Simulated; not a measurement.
Charge transition levels of Ge started on an As site in zincblende InAs

Supercell of 64 atoms (a = 12.175 Å, b = 12.175 Å, c = 12.175 Å, α = 90.00°, β = 90.00°, γ = 90.00°), the single k point (¼, ¼, ¼) without its symmetry partners, the program with PAW and plane waves, without spin–orbit coupling. Each charge state was relaxed with PBEsol; where several starts ran, each row takes the lowest. The valence top and gap of the host come from its small cell on a dense mesh, with the band extrema sought between the mesh points, lined up by the mean potential. Energies hold the monopole and alignment terms (assumed dielectric constant 15.1) and put the Fermi level at the host's valence top.

PBEsol (host gap 0.00 eV):

| charge | energy less that of q = +1 (eV) | moment (μB) | nearest atoms to the placed atom or the middle of the vacant sites (Å) |
| --- | --- | --- | --- |
| +1 | 0.000 | 1.9 | In 2.58, In 2.62, In 2.62, In 2.62 |
| 0* | -0.148 | 0.9 | In 2.58, In 2.59, In 2.60, In 2.60 |
| −1 | -0.121 | 0 (no spin) | In 2.58, In 2.58, In 2.58, In 2.58 |

Problem. Where do the PBEsol transition levels lie? A level (q/q′) is [E(q′) − E(q)]/(q − q′).

Solution. Among the charges computed, from the valence top: (+1/0) at -0.15 eV (with a starred state), below the gap; (0/−1) at 0.03 eV (with a starred state), above the gap.

* the charge sits partly or wholly in a band of the host, so this cell can't place a level with this state, and a match or miss with it says little.

A level within a few tenths of an eV of an edge may be shallow, or near the edge only because that functional's gap is too small. A cell of this size at one k point can't place a shallow carrier.

PBEsol closes or nearly closes the host's gap, so its charge states and levels have no sound basis.

By PBEsol the host's top filled band at this k point lies 0.18 eV below the valence top and its lowest empty band 0.91 eV above the conduction edge. A charge in those bands shifts the levels by as much, and the point-charge term doesn't apply to it.

A level outside the gap means that one of its two charge states isn't stable for a Fermi level in the gap, in this cell.

Germanium has one valence electron fewer than the arsenic it replaces, so it should act as an acceptor, with the negative state restoring the host's electron count. The computed levels neither confirm this nor give an ionisation energy. InAs is in fact a narrow direct-gap semiconductor. Its missing gap here is probably due to the semilocal functional, which puts the In s-like conduction minimum too low relative to the As p-like valence top.

The geometry is at least consistent with the bonding picture. Between the positive and negative states, three of the listed Ge–In distances shorten from 2.62 to 2.58 Å, while the shortest stays at 2.58 Å. This suggests that the added electrons fill bonding states of largely p character. The moment of 1.9 μB in the positive state would fit two holes with parallel spins in such states, though it doesn't show how localised they are. Germanium can also replace indium, where it would be a donor, so the net doping by Ge remains open.

Wall-clock times: PBEsol single point (6 runs), 0.9 to 25 s each on 7 to 8 threads, plus one NVIDIA GB300 GPU for 4 of the runs; PBEsol relaxation (3 runs, 64 atoms), 7.9 to 14 s each on one NVIDIA GB200 or GB300 GPU, with 8 threads. They ran on 7 to 8 threads of Arm Neoverse V2 (where recorded), plus one NVIDIA GB200 or GB300 GPU for 7 of the runs. Each time covers all that its run computed. Some machines were shared, and the program was a development build.
